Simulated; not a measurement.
Here is an unrelaxed guess for ZrBrCl₃.

```cif
data_structure
_symmetry_space_group_name_H-M 'Cmmm'
_symmetry_Int_Tables_number 65
_cell_length_a 6.7860
_cell_length_b 6.8679
_cell_length_c 4.8341
_cell_angle_alpha 90.000
_cell_angle_beta 90.000
_cell_angle_gamma 90.000
_cell_volume 225.30
loop_
_atom_site_label
_atom_site_type_symbol
_atom_site_symmetry_multiplicity
_atom_site_Wyckoff_symbol
_atom_site_fract_x
_atom_site_fract_y
_atom_site_fract_z
_atom_site_occupancy
Zr1 Zr 2 d 0.00000 0.00000 0.50000 1
Br1 Br 2 b 0.50000 0.00000 0.00000 1
Cl1 Cl 2 a 0.00000 0.00000 0.00000 1
Cl2 Cl 4 f 0.25000 0.25000 0.50000 1
```

All numbers below come from an electronic-structure code, DFT PBE, scalar-relativistic, plane waves, PAW. Cutoff 420 eV; k points 4×4×4 on the computed 5-atom cell (Γ-centred); Gaussian smearing, width 0.10 eV; no spin polarisation.

The zero of energy is the elements' standard structures at the same level (Cl₂ as a molecule); no fitted shifts are applied. The references include crystalline Br.

**Question.** What does a single point on this coarse mesh give?

**Answer.** The pressure is 9.2 GPa (the mean over three directions, positive in compression), the largest force is 0.00 eV/Å (symmetry fixes the atoms), and the energy is −1.12 eV/atom against the elements. The shortest distance is 2.41 Å.

**Question.** How much does it gain on relaxing, and where does it end?

**Answer.** Relaxing gains under 0.1 eV/atom (the start's value is from the coarse mesh, so the gain is rough) in 6 ionic steps and ends at −1.19 eV/atom on the finer mesh. The symmetry stays Cmmm (No. 65). The volume per atom grows by 13.5 %, from 22.5 to 25.6 Å³. The shortest distance goes from 2.41 Å (Zr–Cl) to 2.52 Å (Zr–Cl). Conventional cell: a = 7.091 Å, b = 7.156 Å, c = 5.038 Å. Zr is surrounded by 6 Cl at 2.52 Å; Br is surrounded by 12 Cl at 3.55–3.58 Å (long contacts); Cl on a site of symmetry mmm is surrounded by 2 Zr at 2.52 Å, 4 Br at 3.55–3.58 Å and 8 Cl at 3.56 Å; 1 more site not described.

The last run used collinear spin, an 8×8×8 mesh for its 5-atom cell and Gaussian smearing of 0.10 eV. The reference form of Br is held partly by dispersion forces, which this level lacks. Another magnetic order may lie lower. The relaxation can't lower the symmetry of the start. Symmetry constrained the relaxation, so the result can be a saddle point. Another cell of ZrBrCl3 relaxed alike but without spin, in R3m, lies 0.52 eV/atom lower, so this cell isn't the stable form at this level.

Wall time of the runs with 5 atoms in the input, where recorded: PBE single point (2 runs), 10 to 48 s each; PBE cell relaxation (3 runs), 37 s to 9 min each. They ran on one thread of AMD EPYC 7571. Launch command: `dft run input.yaml --threads 1 --pin off --max-ram 2560MiB --backend cpu --events-out ev --progress --plain --runs-dir out`. This isn't a like-for-like benchmark. The hosts were shared, so the times are rough. The program was a development build.
